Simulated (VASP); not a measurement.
Write the native input for VASP 6.6.1 that does the following.

| Property | Result |
| --- | --- |
| Task | work function |
| Functional | LDA |
| Potentials or basis | VASP PAW LDA potentials, release 64 (Na_pv, F) |
| Cutoff | 520 eV |
| k mesh | 8 × 8 × 1 |
| Occupations | gaussian, width 0.03 eV |
| Spin | no spin polarisation |
| Dipole correction | yes |
| Further INCAR settings | ALGO = Normal; EDIFF = 1e-07 |

The structure of NaF lies in POSCAR:

```
NaF                                     
1.0
    3.1797460600      0.0000000000      0.0000000000
    0.0000000000      3.1797460600      0.0000000000
    0.0000000000      0.0000000000     25.2421000000
  Na              F             
     6     6
Direct
     0.0000000000000000    0.0000000000000000    0.2774110366846791
     0.5000000000000000    0.5000000000000000    0.3661259241916057
     0.0000000000000000    0.0000000000000000    0.4554678233163033
     0.5000000000000000    0.5000000000000000    0.5445321766836968
     0.0000000000000000    0.0000000000000000    0.6338740758083943
     0.5000000000000000    0.5000000000000000    0.7225889633153209
     0.5000000000000000    0.5000000000000000    0.2767488350590114
     0.0000000000000000    0.0000000000000000    0.3662871490429599
     0.5000000000000000    0.5000000000000000    0.4553594638697713
     0.0000000000000000    0.0000000000000000    0.5446405361302288
     0.5000000000000000    0.5000000000000000    0.6337128509570400
     1.0000000000000000    0.0000000000000000    0.7232511649409885
```

The cell was built by a generator and needn't be a form met in nature.

These files were run (other wordings do the same):

INCAR

```
ALGO     = Normal         # electronic algorithm
DIPOL    = 0.5 0.5 0.500
EDIFF    = 1E-7           # SCF threshold, eV
ENCUT    = 520            # plane-wave cutoff, eV
GGA      = CA             # functional
IDIPOL   = 3            
ISIF     = 2              # what is computed and relaxed
ISMEAR   = 0              # smearing method
KPAR     = 4            
LASPH    = T              # aspherical terms in the spheres
LCHARG   = T              # write CHGCAR
LDIPOL   = T            
LREAL    = F              # projectors in reciprocal space
LVACPOTAV= T            
LVHAR    = T            
LWAVE    = F              # write WAVECAR
NELM     = 60             # most SCF steps
PREC     = Accurate       # precision mode
SIGMA    = 0.03           # smearing width, eV
```

KPOINTS

```
k-points
0
Gamma
  8 8 1
```

Potentials or basis: VASP PAW LDA potentials, release 64 (Na_pv, F).

Launch:

```sh
$ cat potpaw_LDA.64/Na_pv/POTCAR potpaw_LDA.64/F/POTCAR > POTCAR
$ mpirun -np 4 vasp_std > vasp.out
```

It gave:

* Largest force: 0.009 eV/Å
* Band gap on the k mesh: 6.00 eV, direct
* Ionisation potential of the upper face: 7.18 eV

Wall time 86 s on 4 MPI ranks on Intel(R) Xeon(R) Platinum 8259CL CPU @ 2.50GHz (Skylake/Cascade Lake) (shared host), peak memory 0.33 GiB a rank.
